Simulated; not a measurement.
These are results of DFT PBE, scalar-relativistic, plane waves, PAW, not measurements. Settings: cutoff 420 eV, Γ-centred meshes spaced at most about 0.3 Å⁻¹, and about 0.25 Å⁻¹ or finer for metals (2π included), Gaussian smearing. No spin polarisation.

Temperature and zero-point effects are left out.

Compare these two cells of Sn3SbSe, each relaxed at this level.

A.

```cif
data_structure
_symmetry_space_group_name_H-M 'Pm-3m'
_symmetry_Int_Tables_number 221
_cell_length_a 5.5431
_cell_length_b 5.5431
_cell_length_c 5.5431
_cell_angle_alpha 90.000
_cell_angle_beta 90.000
_cell_angle_gamma 90.000
_cell_volume 170.32
loop_
_atom_site_label
_atom_site_type_symbol
_atom_site_symmetry_multiplicity
_atom_site_Wyckoff_symbol
_atom_site_fract_x
_atom_site_fract_y
_atom_site_fract_z
_atom_site_occupancy
Sn1 Sn 3 d 0.50000 0.00000 0.00000 1
Sb1 Sb 1 b 0.50000 0.50000 0.50000 1
Se1 Se 1 a 0.00000 0.00000 0.00000 1
```

B.

```cif
data_structure
_symmetry_space_group_name_H-M 'Pm-3m'
_symmetry_Int_Tables_number 221
_cell_length_a 5.7624
_cell_length_b 5.7624
_cell_length_c 5.7624
_cell_angle_alpha 90.000
_cell_angle_beta 90.000
_cell_angle_gamma 90.000
_cell_volume 191.34
loop_
_atom_site_label
_atom_site_type_symbol
_atom_site_symmetry_multiplicity
_atom_site_Wyckoff_symbol
_atom_site_fract_x
_atom_site_fract_y
_atom_site_fract_z
_atom_site_occupancy
Sn1 Sn 3 c 0.00000 0.50000 0.50000 1
Sb1 Sb 1 b 0.50000 0.50000 0.50000 1
Se1 Se 1 a 0.00000 0.00000 0.00000 1
```

Question: Which placement of the atoms is lower in energy, and by how much?

Answer: A is lower, by 0.33 eV/atom. The two share one framework of sites and differ in which element sits where. A has the antiperovskite type, space group Pm-3m (No. 221), 34.1 Å³/atom and no gap on its mesh; B has the antiperovskite type, space group Pm-3m (No. 221), 38.3 Å³/atom and no gap. Counting Sb or Se atoms around Sn (for each partner element, those within 1.25 times its shortest distance or 1.15 times the sum of covalent radii, where it is the nearest in units of that sum or under 1.3), A and B both have Sn 2. The denser one is the lower, and pressure would at first widen the difference. Even the lower one lies +0.34 eV/atom against the reference forms of the elements (uncorrected), so neither is stable at this level. In A, Sn has 2 Se at 2.77 Å, 4 Sb at 3.92 Å and 8 Sn at 3.92 Å; Sb is surrounded by 12 Sn at 3.92 Å (long contacts); around Se lie 6 Sn at 2.77 Å. In B, Sn has 2 Sb at 2.88 Å, 4 Se at 4.07 Å and 8 Sn at 4.07 Å; around Sb lie 6 Sn at 2.88 Å; Se has 12 Sn at 4.07 Å (long contacts). Both come from invented guesses. The lowest form computed isn't among them: it has space group R3m (No. 160), 36.4 Å³/atom and lies 225 meV/atom below the best shown.

These runs have no spin–orbit coupling, which can matter for Sb. Cells relaxed within their symmetry can be saddle points.
